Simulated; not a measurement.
**Electric field gradients in NaBH₄**

The cell is a computed structure from the Materials Project (it need not be an observed phase), ions relaxed with PBE at fixed cell.

```cif
data_NaBH4
_symmetry_space_group_name_H-M 'P-43m'
_symmetry_Int_Tables_number 215
_cell_length_a 6.0719
_cell_length_b 6.0719
_cell_length_c 6.0719
_cell_angle_alpha 90.000
_cell_angle_beta 90.000
_cell_angle_gamma 90.000
loop_
_atom_site_label
_atom_site_type_symbol
_atom_site_symmetry_multiplicity
_atom_site_Wyckoff_symbol
_atom_site_fract_x
_atom_site_fract_y
_atom_site_fract_z
Na1 Na 1 a 0.0000 0.0000 0.0000
Na2 Na 3 c 0.0000 0.5000 0.5000
B5 B 1 b 0.5000 0.5000 0.5000
B6 B 3 d 0.0000 0.5000 0.0000
H9 H 4 e 0.3833 0.3833 0.6167
H13 H 12 i 0.6164 0.1164 0.8836
```

One atom of each set is listed.

Level of theory: DFT, r2SCAN, plane waves and PAW, scalar-relativistic, 500 eV cutoff, Γ-centred 5×5×5 k-points, Fermi–Dirac smearing 0.02 eV.

V_zz is the principal component of the electric field gradient with the largest magnitude, η = (V_xx − V_yy)/V_zz and C_Q = eQV_zz/h. ν_Q = 3|C_Q|/[2I(2I − 1)].

²³Na: I = 3/2, Q = 104.0 mb; 11B: I = 3/2, Q = 40.59 mb; H-2: I = 1, Q = 2.858 mb. Nuclear quadrupole moments: year-2017 set (Pyykkö).

Q: What field gradients does the calculation give at each kind of site?

A: 

| site | atoms | first shell | C_Q (MHz) | η | ν_Q (MHz) |
| --- | --- | --- | --- | --- | --- |
| Na1 | 1 | 12 H at 2.53 Å | 0 | – | 0 |
| Na2 | 3 | 12 H at 2.53 Å | 0.092 | 0.00 | 0.046 |
| B5 | 1 | 4 H at 1.23 Å | 0 | – | 0 |
| B6 | 3 | 4 H at 1.22 Å | ≈0 | – | 0 |
| H9 | 4 | 1 B at 1.23 Å | 0.120 | 0.00 | 0.180 |
| H13 | 12 | 1 B at 1.22 Å | 0.121 | 0.00 | 0.181 |

An axis of threefold or higher order runs through Na2 and H9, so V_zz lies along it and η is zero. Na1 and B5 sit on a cubic site, where every gradient vanishes. At H13 V_zz points along its bond to B (within 1°).

The lattice is static: at room temperature BH₄ may turn and average the couplings of its hydrogen.

Hardware: 1 thread of Arm Neoverse V1 (aarch64; 8 cores open to the job, memory cap 2.5 GiB, no GPU), a shared host with a load of 0.7 a core. Wall time 34 s, CPU time 34 s, peak memory 0.75 GiB.
